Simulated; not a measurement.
Li3P (BiF3 type), relaxed with r2SCAN: 5 runs in a PAW code, each a calculation of independent-particle optics. It is cubic, Fm-3m (No. 225); a = 5.931 Å in the conventional setting, 13.04 Å³ an atom. Li has 4 Li at 2.57 Å and 4 P at 2.57 Å; Li has 8 Li at 2.57 Å and 6 P at 2.97 Å; P has 14 Li at 2.57–2.97 Å. The calculation is spin-unpolarised, and the structure need not be a phase that has been made.

```xyz
4
Lattice="0.0000 2.9656 2.9656 2.9656 0.0000 2.9656 2.9656 2.9656 0.0000" Properties=species:S:1:pos:R:3 pbc="T T T"
Li    1.4828    1.4828    1.4828
Li    4.4484    4.4484    4.4484
Li    2.9656    2.9656    2.9656
P     0.0000    0.0000    0.0000
```

On meshes this coarse, single peaks can be features of the mesh. No local fields, no excitons; the zone sum runs over the cells of the mesh, and ε∞ includes the bands left out of the spectrum. Up to four peaks are listed, those above 15 % of the tallest and inside the complete range; the four can differ from row to row. Rows marked drawn have settings drawn at random (some not listed).

```csv
functional,k mesh,broadening (eV),scissors (eV),range (eV),settings,direct gap on the mesh before scissors (eV),ε∞ xx,ε∞ yy,ε∞ zz,complete up to (eV),tallest peaks of mean ε₂ (eV)
PBE,6×6×6,0.1,0.00,0–13,chosen,3.29,8.37,8.37,8.37,13.0,4.05
r2SCAN,6×6×6,0.1,0.00,0–13,chosen,4.01,7.17,7.17,7.17,13.0,4.55
PBE,6×6×6,0.1,0.88 (to HSE06),0–13,chosen,3.29,7.18,7.18,7.18,13.0,4.95
LDA,4×4×4,0.4,0.30,0–20,drawn,3.21,8.39,8.39,8.39,20.0,4.40
PBE,4×4×4,0.03,1.00,0–30,drawn,3.29,7.07,7.07,7.07,29.5,5.00
```

The fundamental gap is indirect (1.51 eV with PBE on 6×6×6); the table holds the direct one.

Time and hardware: 5 timed runs behind this (inputs of 4 atoms) needed 1.7 to 4.5 s of wall time each (median 2.4 s), on 4 threads of Arm Neoverse V1. Launch command: `dft run input.yaml --threads 4 --pin off --max-ram 3686MiB --backend cpu --events-out ev --progress --plain --runs-dir out`. The hosts were shared, so the times are rough. The program was a development build.
